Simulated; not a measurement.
**What a trial cell of BaNiS₂ relaxes into**

The calculation used DFT PBE, scalar-relativistic, plane waves, PAW. Cutoff 420 eV, Γ-centred k mesh, Gaussian smearing, collinear spin, first started from parallel moments.

BaNiS₂ was placed on the sites of a reported CaFeO2 cell (P4/mmm, No. 123), with Ba in place of Ca, Ni in place of Fe, S in place of O, at a guessed volume.

```yaml
crystal:
  lattice:
    - [4.60898, 0.00000, 0.00000]
    - [0.00000, 4.60898, 0.00000]
    - [0.00000, 0.00000, 3.97350]
  atoms:
    - { symbol: Ba, position: [0.50000, 0.50000, 0.50000] }
    - { symbol: Ni, position: [0.00000, 0.00000, 0.00000] }
    - { symbol: S, position: [0.50000, 0.00000, 0.00000] }
    - { symbol: S, position: [0.00000, 0.50000, 0.00000] }
```

Cell and atoms relax at zero pressure; the relaxation can't lower the symmetry of the start. After a coarse first stage the cell is made exact in the group found at 0.06 Å.

Formation energies are uncorrected and refer to the elements' standard structures at the same level.

Question: What does it relax into?

Answer: It keeps P4/mmm (No. 123). Conventional cell: a = 4.608 Å, c = 4.437 Å. Around Ba lie 8 S at 3.20 Å; around Ni lie 4 S at 2.30 Å; S has 2 Ni at 2.30 Å.

```xyz
4
Lattice="4.6083 0.0000 0.0000 0.0000 4.6083 0.0000 0.0000 0.0000 4.4368" Properties=species:S:1:pos:R:3 pbc="T T T"
Ba    2.3042    2.3042    2.2184
Ni    0.0000    0.0000    0.0000
S     2.3042    0.0000    0.0000
S     0.0000    2.3042    0.0000
```

Question: What are its volume, energy, gap and moment?

Answer: The volume per atom is 23.56 Å³. The density is 4.58 g/cm³, the energy over the elements is -1.02 eV/atom and the gap on the 10×10×10 mesh is 0 eV (a metal). The net moment per atom is 0.17 μB and the largest site moment is 0.52 μB.

The final run used a 10×10×10 mesh on its 4-atom cell and 0.10 eV smearing. The k mesh leaves about 4 meV/atom of noise in metals. A structure relaxed within its symmetry needn't be a true minimum.

Cost: 3 runs of about 4.9 core-minutes in all, on Arm Neoverse V2 (shared hosts).